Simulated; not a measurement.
Electric field gradients in AlGaAsN

Method: DFT PBE, scalar-relativistic, plane waves, PAW. Plane waves to 420 eV; Γ-centred k mesh 12×12×8; Fermi-Dirac smearing of 0.15 eV. No spin polarisation.

Relaxed structure:
```
CELL_PARAMETERS angstrom
3.61617 0.00000 0.00000
-1.80808 3.13169 0.00000
0.00000 0.00000 6.03221
ATOMIC_POSITIONS crystal
Al 0.00000 0.00000 0.94161
Ga 0.66667 0.33333 0.53819
As 0.66667 0.33333 0.12816
N 0.00000 0.00000 0.62845
```

The cell was built by swapping an element in a database structure (itself possibly hypothetical) and relaxing; it need not be the stable form of this composition. In a metal these results depend on the k mesh and the smearing. A semilocal functional can close a gap that the real compound has.

Question: Give V_zz (10²¹ V/m²) and the asymmetry η at each distinct site.

Answer:
| atom | V_zz | η |
| --- | --- | --- |
| Al (atom 1) | -2.45 | 0.00 |
| Ga (atom 2) | -0.317 | 0.00 |
| As (atom 3) | 12.38 | 0.00 |
| N (atom 4) | -4.19 | 0.00 |

Cost: 1 run of about 0.27 core-minutes, on Arm Neoverse V2 (shared hosts).